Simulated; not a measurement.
# Notes on YbAgGe

```
Yb Ag Ge
1.0
     2.16796    3.75501    0.00000
    -2.16796    3.75501    0.00000
     0.00000    0.00000    7.50650
Yb Ag Ge
2 2 2
Direct
  0.00000 0.00000 0.00000
  0.00000 0.00000 0.50000
  0.33330 0.33340 0.25000
  0.66660 0.66670 0.75000
  0.33330 0.33340 0.75000
  0.66660 0.66670 0.25000
```

Single point with PBE, no spin polarisation. Cutoff 420 eV, PAW datasets, 6×6×3 Γ-centred k mesh, fermi-dirac filling (width 0.1 eV).

(1) Describe some of the short contacts.

(2) Is it stable against the elements?

(3) Which element gives electrons and which takes them?

(4) Is there a gap?

(5) Is the cell too large or too small?

Origin: a known structure type with other elements, at an estimated volume, so it need not be a known compound. Caveats: no spin polarisation, so a magnetic state may lie lower; f levels without a U or exact exchange are poorly placed.

## Answers

(1) Ag–Ge at 2.50 Å: least valence density 0.43 e/Å³ and ELF 0.38 there. Yb–Ag at 3.13 Å: least valence density 0.14 e/Å³ and ELF 0.12 there. Yb–Ge at 3.13 Å: least valence density 0.15 e/Å³ and ELF 0.15 there. These are pseudo-fields; inside the PAW spheres they differ from the all-electron ones.

(2) -0.41 eV an atom against the elements' usual phases (free molecules for gases, crystals otherwise, with no correction for O₂ or N₂), so it is bound against them; other compounds may still compete. Relaxing would lower it.

(3) Bader charges in e: Yb +1.39, Ag -0.67, Ge -0.72. In the mean Yb gives up most and Ge takes most.

(4) It is a metal, with about 5.9 states/eV a cell as the mean within 0.25 eV of the Fermi level, mostly Yb f (38 %), Ge p (32 %) and Yb d (21 %).

(5) The pressure is 7.2 GPa (compression positive), so with the atoms held at these fractions the cell would first expand. The principal stresses 3.1, 9.2, 9.2 GPa differ, so its shape would change too.

Run time: the run behind this (6 atoms in its input) needed 97 s on one thread (processor not recorded). The program was a development build.
